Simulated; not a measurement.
CsI (zincblende) at its r2SCAN geometry, run in a plane-wave code at 2 levels of theory. No spin polarisation. The prototype was imposed, so other structures may be more stable.

The r2SCAN input:
```yaml
crystal:
  lattice:
    - [0.0, 4.3710248572, 4.3710248572]
    - [4.3710248572, 0.0, 4.3710248572]
    - [4.3710248572, 4.3710248572, 0.0]
  atoms:
    - { symbol: Cs, position: [0.0, 0.0, 0.0] }
    - { symbol: I, position: [0.25, 0.25, 0.25] }
kpoints:
  mp_grid: { grid: [6, 6, 6] }
  band_path:
    path:
      - [0.0, 0.0, 0.0]
      - [-0.5, -0.5, 0.0]
      - [-0.375, -0.375, 0.25]
      - [-0.375, 0.0, 0.375]
      - [0.0, 0.0, 0.5]
      - [-0.5, -0.25, 0.25]
      - [0.25, -0.5, -0.25]
    npoints: 1
hamiltonian:
  xc: r2scan
scf:
  occupations: { method: fixed }
  n_extra_bands: 4
output:
  forces: true
  stress: true
  eigenvalues: true
  write_density: true
  write_potential: true
  elf: true
  volumetric_format: npy
```

Main results, then, where recorded, the levels near the gap in eV from the Fermi energy (columns number the bands from 0), one row a point of the path (Γ, X, U, K, L, W, W):
```
Crystal: 2 atoms, lattice volume = 167.024 Å³
Symmetry: 24 space group operations
Space group: F-43m (ITA 216)
```
```
Basis set: ecut = 500 eV, 4279 PW (Γ)
k-points: 16 of 216 (time reversal used)
SCF 1 converged in 6 iterations: F = -13217.235684 eV  dr2 = 6.54e-9
Free energy (F): -13217.235684 eV
Fermi energy:    -0.634186 eV
--- Stress (GPa, compression-positive) ---
       -0.027974       0.000000       0.000000
        0.000000      -0.027974       0.000000
        0.000000       0.000000      -0.027974
  P = ⅓ Tr σ = -0.0280 GPa (-0.280 kbar)
```
```tsv
band_9	band_10	band_11	band_12	band_13	band_14	band_15
-7.110	-0.125	-0.125	-0.125	4.286	6.949	6.949
-7.016	-0.326	0.000	0.000	5.482	6.066	7.755
-7.012	-0.255	-0.057	-0.020	5.546	6.133	7.110
-7.012	-0.255	-0.057	-0.020	5.546	6.133	7.110
-7.060	-0.217	-0.067	-0.067	5.985	6.079	6.830
-7.006	-0.222	-0.109	0.000	5.538	6.045	7.502
-7.006	-0.222	-0.109	0.000	5.538	6.045	7.502
```

The r2SCAN gap is indirect, 4.29 eV (W to Γ), below the direct gap of 4.41 eV at Γ.

Q: In the first input these blocks are replaced (the band path and keys that only write files left aside):
```yaml
kpoints:
  mp_grid: { grid: [4, 4, 4] }
hamiltonian:
  xc: hse06
```
What comes out?

A:
```
Basis set: ecut = 420 eV, 3287 PW (Γ)
k-points: 8 of 64 (time reversal used)
SCF 1 stopped early in 2 iterations: F = -13186.637843 eV  dr2 = 6.82e-5
Exchange kernel: α = 0.2500, screened, ω = 0.2079 Å⁻¹, Wigner–Seitz truncation, v(0) = 1046.7416 eV·Å³, q-mesh 4×4×4
SCF 2 stopped early in 5 iterations: F = -13196.425889 eV  dr2 = 4.73e-7
hybrid outer 1: dexx = +2.564e-3 eV, tail = 6.23e-6 eV
SCF 3 converged in 4 iterations: F = -13196.425908 eV  dr2 = 6.86e-9
hybrid outer 2: dexx = +6.604e-8 eV, tail = 1.65e-8 eV, Δε = 2.24e-3 eV
Free energy (F): -13196.425908 eV
Fermi energy:    -1.036638 eV
--- Stress (GPa, compression-positive) ---
       -0.046463       0.000000       0.000000
        0.000000      -0.046463       0.000000
        0.000000       0.000000      -0.046463
  P = ⅓ Tr σ = -0.0465 GPa (-0.465 kbar)
```
```tsv
band_9	band_10	band_11	band_12	band_13	band_14	band_15
-7.331	-0.130	-0.130	-0.130	4.636	7.414	7.414
-7.233	-0.346	-0.001	-0.001	5.918	6.497	8.199
-7.229	-0.274	-0.058	-0.021	5.984	6.564	7.553
-7.229	-0.274	-0.058	-0.021	5.984	6.564	7.553
-7.281	-0.231	-0.069	-0.069	6.361	6.474	7.270
-7.223	-0.242	-0.109	0.000	5.976	6.480	7.956
-7.223	-0.242	-0.109	0.000	5.976	6.480	7.956
```
HSE06 gives an indirect gap of 4.64 eV, from W to Γ; the least direct gap is 4.77 eV at Γ. The mean stress, 0.0 GPa, is small, and the program warns that its thresholds are loose for a hybrid's stress.

Small level splittings and stresses of the hybrids carry the error of their coarser meshes.

Totals of different functionals can't be compared.

No spin-orbit coupling is included; it can move band edges with weight on the heavy atoms by tenths of an eV.

For some runs the program warns that the potential is rough where the density is thin, which bears on the empty states there.

Time and hardware: 5 timed runs behind this (inputs of 2 atoms) took 4.7 to 86 s of wall time each (median 6.2 s), on 2 threads of Arm Neoverse V2. Among them: r2SCAN relaxation, 5.4 s; r2SCAN single point, 6.2 s; HSE06 single point, 86 s. Launch command: `dft run input.yaml --threads 2 --pin off --max-ram 2211MiB --backend cpu --events-out ev --progress --plain --runs-dir out`. Each time covers all that its run computed. The hosts were shared, so the times are rough. The program was a development build.
